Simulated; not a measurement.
All numbers below come from DFT PBE, scalar-relativistic, plane waves, PAW. All cells share a 420 eV cutoff and Γ-centred k meshes spaced about 0.3 Å⁻¹ or finer (0.25 for metals, 2π included). No spin polarisation.

Temperature and zero-point effects are left out.

Two forms of Ca2Sn2N were relaxed alike.

A.

```
Ca Sn N
1.0
     3.66566    0.00000    0.00000
    -1.83283    3.17455    0.00000
     0.00000    0.00000   10.22494
Ca Sn N
2 2 1
Cartesian
  1.8328 1.0582 8.9906
  0.0000 2.1164 1.2343
  1.8328 1.0582 4.0500
  0.0000 2.1164 6.1749
  0.0000 0.0000 0.0000
```

B.

```
Ca Sn N
1.0
    -2.51821    2.51821    4.40306
     2.51821   -2.51821    4.40306
     2.51821    2.51821   -4.40306
Ca Sn N
2 2 1
Direct
  0.00000 0.50000 0.50000
  0.50000 0.00000 0.50000
  0.24735 0.24735 0.00000
  0.75265 0.75265 0.00000
  0.50000 0.50000 0.00000
```

Question: Which form is favoured at zero pressure, and by what margin per atom?

Answer: A is lower, by 56 meV/atom. A has space group P-3m1 (No. 164), 23.8 Å³/atom and no gap on its mesh; B has space group I4/mmm (No. 139), 22.3 Å³/atom and no gap. Counting Ca or Sn atoms around N (for each partner element, those within 1.25 times its shortest distance or 1.15 times the sum of covalent radii, where it is the nearest in units of that sum or under 1.3), A and B both have N 6. The lower one is the more open, so pressure narrows the difference. Both come from trial cells of a structure search.

With atoms moved at random, A came back. B had no clear such test and can be a saddle point.

Time and hardware: of two of the runs behind this (PBE cell relaxation; inputs of 5 atoms), the shorter took 86 s of wall time and the longer 2.3 min, on one thread of Intel Xeon Platinum 8259CL (Skylake/Cascade Lake). Launch command: `dft run input.yaml --threads 1 --pin off --max-ram 2560MiB --backend cpu --events-out ev --progress --plain --runs-dir out`. The hosts were shared, so the times are rough. The program was a development build.
